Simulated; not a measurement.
The calculation used DFT PBE, scalar-relativistic, plane waves, PAW. Settings: cutoff 420 eV, Γ-centred meshes spaced at most about 0.3 Å⁻¹, and about 0.25 Å⁻¹ or finer for metals (2π included), Gaussian smearing. No spin polarisation.

Each guess is relaxed in cell and atoms at zero pressure, on a coarse mesh first where it starts far from rest and then on a converged one. The steps can't lower the symmetry of the start, but it can rise. Energies are static (0 K, no zero-point motion).

Two unrelaxed guesses for Al₃H:

Guess 1.

```xyz
4
Lattice="2.9167 0.0000 0.0000 -1.4584 2.5260 0.0000 0.0000 0.0000 9.1166" Properties=species:S:1:pos:R:3 pbc="T T T"
Al    0.0000    0.0000    0.0000
Al    1.4584    0.8420    6.6634
Al    1.4584    0.8420    2.4532
H     0.0000    0.0000    4.5583
```

Guess 2.

```xyz
8
Lattice="5.1642 0.0000 0.0000 -2.5821 4.4723 0.0000 0.0000 0.0000 4.1398" Properties=species:S:1:pos:R:3 pbc="T T T"
Al    0.0000    1.3392    3.1048
Al    4.0045    0.6696    1.0349
Al    2.5821    3.1332    1.0349
Al   -1.4224    3.8028    3.1048
Al    1.4224    3.8028    3.1048
Al    1.1598    0.6696    1.0349
H     2.5821    1.4908    3.1048
H     0.0000    2.9816    1.0349
```

**Question.** Do they relax into the same structure? If not, which is lower?

**Answer.** No. Guess 1 ends lower, by 249 meV/atom. Guess 1: P-6m2 at 16.8 Å³/atom → P-6m2 at 13.4 Å³/atom; Guess 2: P6_3/mmc at 12.0 Å³/atom → P6_3/mmc (Ni3Sn (D0_19) type) at 14.7 Å³/atom. Counting Al atoms around H (those within 1.25 times the shortest such distance or 1.15 times the sum of covalent radii; a plus sign parts nearer from farther groups; the shortest distance is added where it is long for a bond), the end of guess 1 has H 6 from 2.2 Å and the end of guess 2 has H 6+6 from 2.6 Å. End of guess 1. Conventional cell: a = 2.841 Å, c = 7.668 Å. Around Al on a site of symmetry -6m2 lie 12 Al at 2.84–2.90 Å; Al on a site of symmetry 3m is surrounded by 3 H at 2.18 Å and 10 Al at 2.84–2.90 Å; H has 6 Al at 2.18 Å. End of guess 2. Conventional cell: a = 5.718 Å, c = 4.163 Å. Around Al lie 2 H at 2.60 Å, 6 Al at 2.69–2.72 Å, 2 H at 2.86 Å and 2 Al at 3.03 Å; H is surrounded by 6 Al at 2.60 Å and 6 Al at 2.86 Å (long contacts).

Ends held by symmetry can be saddle points. Neither end is the lowest form computed: that has space group Pmmn (No. 59) and lies 60 meV/atom below the better end. Even the lowest of the cells shown lies +0.22 eV/atom against the elements. With hydrogen, zero-point motion can shift such differences by 10 meV/atom or more. Some structure types and database cells were kept out of the candidates from the start, so a known form may be missing.
